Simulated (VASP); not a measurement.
## VASP 6.6.1 run: CaS

INCAR

```
LASPH = .TRUE.
LWAVE = .FALSE.
EDIFF = 1E-7
ISIF = 3
NSW = 30
ENCUT = 120
EDIFFG = -5E-3
GGA = CA
PREC = Accurate
NBANDS = 15
IBRION = 2
NELM = 63
LCHARG = .FALSE.
SIGMA = 0.02
LREAL = .FALSE.
ISMEAR = -1
```

KPOINTS

```
KPOINTS created by Atomic Simulation Environment
0
Gamma
8 8 8
0 0 0
```

POSCAR

```
Ca S
 1.0000000000000000
     0.0000000000000000    2.8565782364196779    2.8565782364196779
     2.8565782364196779    0.0000000000000000    2.8565782364196779
     2.8565782364196779    2.8565782364196779    0.0000000000000000
 Ca  S
   1   1
Cartesian
  0.0000000000000000  0.0000000000000000 -0.0000000000000000
  2.8565782364196779  2.8565782364196779  2.8565782364196779
```

The recommended LDA PAW datasets give the neutral cell 16 valence electrons.

Command

```
mpirun -np 1 vasp_std
```

OSZICAR

```
N       E                     dE             d eps       ncg     rms          rms(c)
DAV:   1     0.180484295121E+02    0.18048E+02   -0.34454E+03  1107   0.333E+02
DAV:   2    -0.127934391403E+02   -0.30842E+02   -0.30221E+02  1157   0.108E+02
DAV:   3    -0.132802995598E+02   -0.48686E+00   -0.48664E+00  1025   0.126E+01
DAV:   4    -0.132835600234E+02   -0.32605E-02   -0.32603E-02  1143   0.105E+00
DAV:   5    -0.132836083781E+02   -0.48355E-04   -0.48355E-04   996   0.101E-01    0.337E+01
DAV:   6    -0.126382198817E+02    0.64539E+00   -0.43496E-01   982   0.553E+00    0.197E+01
DAV:   7    -0.125552819474E+02    0.82938E-01   -0.27301E-01  1045   0.453E+00    0.997E-01
DAV:   8    -0.125481331895E+02    0.71488E-02   -0.16321E-02   912   0.864E-01    0.499E-01
DAV:   9    -0.125478611964E+02    0.27199E-03   -0.91882E-04  1059   0.213E-01    0.205E-01
DAV:  10    -0.125478755966E+02   -0.14400E-04   -0.93038E-05   996   0.790E-02    0.375E-02
DAV:  11    -0.125478584168E+02    0.17180E-04   -0.55227E-05   947   0.502E-02    0.480E-02
DAV:  12    -0.125478607304E+02   -0.23137E-05   -0.11295E-06  1101   0.770E-03    0.130E-02
DAV:  13    -0.125478604631E+02    0.26734E-06   -0.24233E-08   498   0.999E-04    0.769E-03
DAV:  14    -0.125478603012E+02    0.16192E-06   -0.21820E-08   477   0.807E-04    0.129E-04
DAV:  15    -0.125478602700E+02    0.31218E-07   -0.15806E-09   442   0.223E-04
   1 F= -.12547860E+02 E0= -.12547860E+02  d E =-.125479E+02
```

Standard output (part)

```
POSCAR found type information on POSCAR CaS
 POSCAR found :  2 types and       2 ions
 LDA part: xc-table for (Slater(with rela. corr.)+CA(PZ))
 , standard interpolation
 POSCAR, INCAR and KPOINTS ok, starting setup
 WAVECAR not read
 entering main loop
 curvature:   0.00 expect dE= 0.000E+00 dE for cont linesearch  0.000E+00
 search vector abs. value=  0.870E+02
 bond charge predicted
|     EEEEEEE  RRRRRR   RRRRRR   OOOOOOO  RRRRRR      ###     ###     ###     |
|     E        R     R  R     R  O     O  R     R     ###     ###     ###     |
|     E        R     R  R     R  O     O  R     R     ###     ###     ###     |
|     EEEEE    RRRRRR   RRRRRR   O     O  RRRRRR       #       #       #      |
|     E        R    R   R    R   O     O  R    R      ###     ###     ###     |
|     EEEEEEE  R     R  R     R  OOOOOOO  R     R     ###     ###     ###     |
|     Orbital orthonormalization failed in the inversion of matrix            |
|     LAPACK: Routine ZPOTRF failed! kpoint: 3 spin: 1                        |
|     Possible solutions for this issue are:                                  |
|     - Please check whether the atoms are too close to each other.           |
|     - Decreasing POTIM might help during relaxations or MDs.                |
|     - Deleting CHGCAR or WAVECAR if incompatible with the structure.        |
|     - Try calculating without symmetrizing (ISYM = 0 or ISYM = -1).         |
...
```

VASP stopped with an error.

Problem. Find the fault in these files.

Solution. Cutoff far too low. VASP stopped with an error.

Cost: the VASP run behind this (2 atoms in its input) lasted 4 s of wall time on one MPI rank of Intel Xeon Platinum 8488C. The host was shared with other jobs, which can slow a run.
